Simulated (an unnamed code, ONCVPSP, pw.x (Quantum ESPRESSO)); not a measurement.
## What a changed setting does to a pw.x run (diamond Ga)

Potential: optimised norm-conserving Vanderbilt (ONCV), ONCVPSP 4.0.1.1 (patched build), PBEsol; core [Ar] 3d10, reference 4s2 4p1; waves: 4s: rc 2.05 bohr, ncon 4, nbas 9, qcut 2.8 1/bohr, 2 projectors, debl 3.5 Ha; 4p: rc 2.60 bohr, ncon 4, nbas 7, qcut 2.7 1/bohr, 1 projector; d scattering state at 0.24 Ha: rc 2.45 bohr, ncon 4, nbas 7, qcut 3.4 1/bohr, 2 projectors, debl 2.8 Ha; local part: polynomial inside 1.55 bohr (lpopt 5, dvloc0 1 Ha); core correction: Teter function, fcfact 4.25, rcfact 1.15.

The reference run (k-mesh 8³, cutoffs 125/500 Ry, Fermi–Dirac 0.01 Ry, mixing_beta 0.4, conv_thr 1e-9, no spin) gives -0.58 GPa at 23.910 Å³/atom, where all-electron LAPW gives -0.01 GPa. This run, with its own iteration cap, changes ecutrho/ecutwfc to 1, a wrong or extreme entry chosen on purpose.

```
&control
  calculation='scf', prefix='x', pseudo_dir='./', outdir='./tmp', tstress=.true., disk_io='none'
/
&system
  ibrav=0, nat=2, ntyp=1, ecutwfc=125, ecutrho=125, nbnd=10,
  occupations='smearing', smearing='fd', degauss=0.01
/
&electrons
  conv_thr=1e-09, mixing_beta=0.4, electron_maxstep=70
/
ATOMIC_SPECIES
Ga 1.0 Ga.UPF
CELL_PARAMETERS angstrom
  0.00000000 2.88088900 2.88088900
  2.88088900 0.00000000 2.88088900
  2.88088900 2.88088900 0.00000000
ATOMIC_POSITIONS crystal
Ga 0.0000 0.0000 0.0000
Ga 0.2500 0.2500 0.2500
K_POINTS automatic
8 8 8 0 0 0
```

```bash
pw.x < Ga.scf.in > Ga.scf.out
```

**Question.** How does the run end?

**Answer.** It stops with "set_cutoff: ecutrho <= ecutwfc?!?".

```
Error in routine set_cutoff (1):
     ecutrho <= ecutwfc?!?
```

The run took about 0.1 s on one core of a shared host (Neoverse-N1, 64 threads, 124 GiB, load 39).

Quantum ESPRESSO was version 7.5.
